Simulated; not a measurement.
**Is this ZrSe2 structure stable?**

It was reached by relaxing an invented guess, and it needn't be the stable form of this composition.

The calculation used DFT PBE, scalar-relativistic, plane waves, PAW. Settings of the last relaxation (3-atom cell): 420 eV, 12×12×1 k points, Gaussian smearing of 0.02 eV, no spin polarisation.

The sheet is periodic along a and b; c holds vacuum.

```yaml
crystal:
  periodic: [true, true, false]
  lattice:
    - [3.79916, 0.00000, 0.00000]
    - [-1.89958, 3.29017, 0.00000]
    - [0.00000, 0.00000, 30.15179]
  atoms:
    - { symbol: Zr, position: [0.00000, 0.00000, 0.29849] }
    - { symbol: Se, position: [0.66667, 0.33333, 0.24601] }
    - { symbol: Se, position: [0.33333, 0.66667, 0.35097] }
```

Energies over the elements count from the elements' standard structures at the same level, with no fitted energy shifts.

Problem. These tests were run: energy against the elements; phonons on a 3×3×1 q mesh. What do they show?

Solution.

| test | result |
| --- | --- |
| energy against the elements | −1.356 eV/atom |
| phonons on a 3×3×1 q mesh | no imaginary mode on the mesh |

It fails none of these tests. Other phases of the system weren't compared here, so this isn't yet thermodynamic stability.

The reference form of Se is held partly by dispersion forces, which this level lacks. The run for the phonons used a 12×12×1 k mesh.

Wall-clock times, where recorded: PBE single point (3 atoms), 4 s; PBE cell relaxation (3 atoms), 25 s; PBE phonon run, 22 min. They ran on one thread of Intel Xeon Platinum 8375C (Ice Lake). Launch command: `dft run input.yaml --threads 1 --pin off --max-ram 3072MiB --backend cpu --events-out ev --progress --plain --runs-dir out`. Each time covers all that its run computed. The hosts were shared, so the times are rough. The program was a development build.
